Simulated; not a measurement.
Computed with DFT PBE, scalar-relativistic, plane waves, PAW. Cutoff 420 eV, Γ-centred meshes of about 0.25 Å⁻¹ or finer for metals and 0.3 Å⁻¹ for insulators (2π included), Gaussian smearing. Collinear spin where magnetic atoms keep a moment.

These are static total energies at zero pressure.

Two relaxed structures of IrBr₂F:

1. (ferromagnetic moments up to 0.7 μB)

```
Ir Br F
1.0
     5.09131    0.00000    0.00000
     0.00000    5.09131    0.00000
     0.00000    0.00000    4.09032
Ir Br F
1 2 1
Direct
  0.00000 0.00000 0.50000
  0.00000 0.50000 0.50000
  0.50000 0.00000 0.50000
  0.00000 0.00000 0.00000
```

2. (ferromagnetic moments up to 0.8 μB)

```
Ir Br F
1.0
     4.17389   -1.99283    0.00000
     4.17389    1.99283    0.00000
    -3.28158    0.00000    8.03385
Ir Br F
1 2 1
Direct
  0.00000 0.00000 0.00000
  0.07674 0.07674 0.29150
  0.92326 0.92326 0.70850
  0.50000 0.50000 0.00000
```

Problem. Which form is favoured at zero pressure, and by what margin per atom?

Solution. Cell 1 is lower, by 53 meV/atom. Cell 1 has space group P4/mmm (No. 123), 26.5 Å³/atom and no gap on its mesh; cell 2 has space group C2/m (No. 12), 33.4 Å³/atom and no gap. Counting Br or F atoms around Ir (for each partner element, those within 1.25 times its shortest distance or 1.15 times the sum of covalent radii, where it is the nearest in units of that sum or under 1.3), cell 1 has Ir 6 and cell 2 has Ir 4. In cell 1, around Ir lie 2 F at 2.05 Å and 4 Br at 2.55 Å; Br has 2 Ir at 2.55 Å; F is surrounded by 2 Ir at 2.05 Å. In cell 2, Ir has 2 F at 1.99 Å and 2 Br at 2.36 Å; Br is surrounded by 1 Ir at 2.36 Å; around F lie 2 Ir at 1.99 Å. Both come from trial cells of a structure search, whose lowest cell (P4/nmm, 24.4 Å³/atom) lies 67 meV/atom below the lower of the two.

Weakly bound directions are ill-defined at this level, which has no dispersion term (C2/m), and this can change margins and order among such cells. These runs have no spin–orbit coupling, which can matter for Ir. Another magnetic order may lie lower. Cells relaxed within their symmetry can be saddle points. Some candidate types were left out of the draw beforehand, so a known form may be missing.

Timing: 3 of the runs behind this (PBE cell relaxation; inputs of 4 to 8 atoms) took 44 s to 2.1 min of wall time each, on one thread of AMD EPYC 9R45 (Zen 5). Launch command: `dft run input.yaml --threads 1 --pin off --max-ram 2560MiB --backend cpu --events-out ev --progress --plain --runs-dir out`. The hosts were shared, and the program was a development build.
